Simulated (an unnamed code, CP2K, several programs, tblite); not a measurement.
Energy against volume for an ordered 4-atom cell of CdHgS₂ on the zincblende lattice (P-4m2), at fixed shape and fractional coordinates, computed by several methods (PBE and r2SCAN, where shown, with plane waves in the unnamed code); the cell shown is that of r2SCAN. With free coordinates or axes held, a curve is too stiff, and on another method's shape its minimum isn't the method's own volume. It is tetragonal, P-4m2 (No. 115); conventional cell a = 4.181 Å, c = 5.884 Å, 25.71 Å³ an atom. Cd is surrounded by 4 S at 2.54 Å; S is surrounded by 2 Cd at 2.54 Å and 2 Hg at 2.57 Å; Hg is surrounded by 4 S at 2.57 Å. No spin polarisation and no zero-point or thermal motion; the cell was built from a prototype and may be hypothetical. Energies count from each curve's lowest point; fits are third-order Birch-Murnaghan.

```cif
data_structure
_symmetry_space_group_name_H-M 'P 1'
_symmetry_Int_Tables_number 1
_cell_length_a 4.1809
_cell_length_b 4.1809
_cell_length_c 5.8843
_cell_angle_alpha 90.000
_cell_angle_beta 90.000
_cell_angle_gamma 90.000
_cell_volume 102.85
loop_
_atom_site_label
_atom_site_type_symbol
_atom_site_fract_x
_atom_site_fract_y
_atom_site_fract_z
_atom_site_occupancy
Cd1 Cd 0.00000 0.00000 0.00000 1
S1 S 0.00000 0.50000 0.24656 1
Hg1 Hg 0.50000 0.50000 0.50000 1
S2 S 0.50000 0.00000 0.75344 1
```

Task: r2SCAN, on the shape of its own relaxed cell, gives

| V (Å³/atom) | E (meV/atom) |
| --- | --- |
| 24.171 | 19.09 |
| 24.942 | 4.45 |
| 25.714 | 0.00 |
| 26.485 | 4.16 |
| 27.257 | 15.59 |

What equilibrium volume and bulk modulus follow?

Result: V₀ = 25.70 Å³ an atom and B₀ = 60 GPa.

Task: GFN1-xTB (tblite), on the shape of the cell shown, as a cluster of 32 atoms at the zone centre, gives
```csv
V (Å³/atom),E (meV/atom)
22.628,86.51
24.171,23.89
25.714,0.00
27.257,4.62
28.799,30.64
```
This method gives a far smaller gap than DFT in a full basis, or none.
What equilibrium volume and bulk modulus follow?

Result: V₀ = 26.18 Å³ an atom and B₀ = 46 GPa.

Task: PBE, on the shape of its own relaxed cell, gives

| V (Å³/atom) | E (meV/atom) |
| --- | --- |
| 24.850 | 17.49 |
| 25.643 | 4.15 |
| 26.436 | 0.00 |
| 27.229 | 3.57 |
| 28.022 | 13.65 |

What equilibrium volume and bulk modulus follow?

Result: V₀ = 26.44 Å³ an atom and B₀ = 52 GPa.

light PBE (260 eV and a coarse mesh), on the shape of the cell shown:
```tsv
V (Å³/atom)	E (meV/atom)
23.657	96.29
24.685	51.92
25.714	83.87
26.742	45.47
27.771	0.00
28.799	43.82
```
The points scatter about the fit by more than 0.3 meV an atom, since at so low a cutoff the number of plane waves jumps with the volume, so no fit is quoted.

PBE/SZV (CP2K), on the shape of the cell shown:
```csv
V (Å³/atom),E (meV/atom)
22.628,123.85
24.171,31.01
25.714,0.00
27.257,13.00
28.799,58.05
```
V₀ = 25.95 Å³ an atom and B₀ = 73 GPa.

Spin-orbit coupling is left out; in compounds of Pb, Bi, Tl or Hg it can lower a gap by up to about 1 eV, split its edges or invert the bands.

Wall times, where recorded: PBE single point in the unnamed code (11 runs, 4 atoms), 0.59 to 5 s each on 2 threads; r2SCAN single point in the unnamed code (5 runs, 4 atoms), 11 to 12 s each on 2 threads. They ran on Arm Neoverse V1. The times give a sense of scale, and aren't a controlled comparison. The hosts were shared, and the unnamed code was a development build.
